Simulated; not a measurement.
Eu, fcc: geometry optimisation

Computed with DFT, LDA (PW92), plane waves (420 eV) with PAW, scalar-relativistic. The PAW files were generated under PBE, with cores re-solved for the functional.

k-point mesh 10×10×10, Fermi-Dirac smearing 0.05 eV, starting moments 7.00 μB. Cell and atoms relax.

Starting structure:

```yaml
crystal:
  lattice:
    - [0.0, 2.866950349, 2.866950349]
    - [2.866950349, 0.0, 2.866950349]
    - [2.866950349, 2.866950349, 0.0]
  atoms:
    - { symbol: Eu, position: [0.0, 0.0, 0.0], spin: 7.0 }
hamiltonian:
  xc: lda
  pseudopotentials:
    kind: paw
    paw:
      Eu: "pseudopotentials/Eu.paw"
basis:
  ecutwfc: 420
  fft_grid_basis: typed
kpoints:
  mp_grid: { grid: [10, 10, 10], shift: [0, 0, 0] }
magnetization:
  spin_polarized: true
scf:
  occupations: { method: fermi_dirac, width: 0.05 }
relax:
  max_steps: 60
  f_tol: 0.01
  cell: {}
output:
  write_density: true
  write_potential: true
  elf: true
  volumetric_format: npy
```

**Question.** The pressure at the start is -3.6 GPa. By how much does the volume change?

**Answer.** From 47.13 to 34.81 Å³ per atom, -26.1 %. The final cell has a = 5.183 Å.

**Question.** How much energy does the relaxation gain?

**Answer.** 179.5 meV per atom.

Path of the relaxation (the plane waves are chosen anew near the end, which can shift the energy a little):

| step | E − E(final) (meV/atom) | V (Å³/atom) | P (GPa) | max force (eV/Å) |
| --- | --- | --- | --- | --- |
| 0 | 179.46 | 47.129 | -3.63 | 0.000 |
| 1 | 85.88 | 42.759 | -2.98 | 0.000 |
| 2 | 1.88 | 36.619 | -0.90 | 0.000 |
| 3 | -3.98 | 34.489 | 0.31 | 0.000 |
| 4 | -4.05 | 35.012 | -0.01 | 0.000 |
| 5 | 0.08 | 35.012 | -0.13 | 0.000 |
| 6 | -0.10 | 34.814 | -0.01 | 0.000 |
| 7 | 0.00 | 34.814 | -0.01 | 0.000 |

**Question.** Which magnetic state does it end in?

**Answer.** ferromagnetic, net 7.42 μB per atom; moments 7.10 μB.

With an open f shell the SCF can settle in more than one state.

The run behind this took 65 s on 4 threads of Intel Xeon at 2.5 GHz (Skylake/Cascade Lake), with a peak memory of 0.39 GiB. The command was `dft run input.yaml --threads 4 --pin off --max-ram 8192MiB --backend cpu --events-out ev --progress --plain --runs-dir out`. The host was shared with other jobs. The program was a development build.
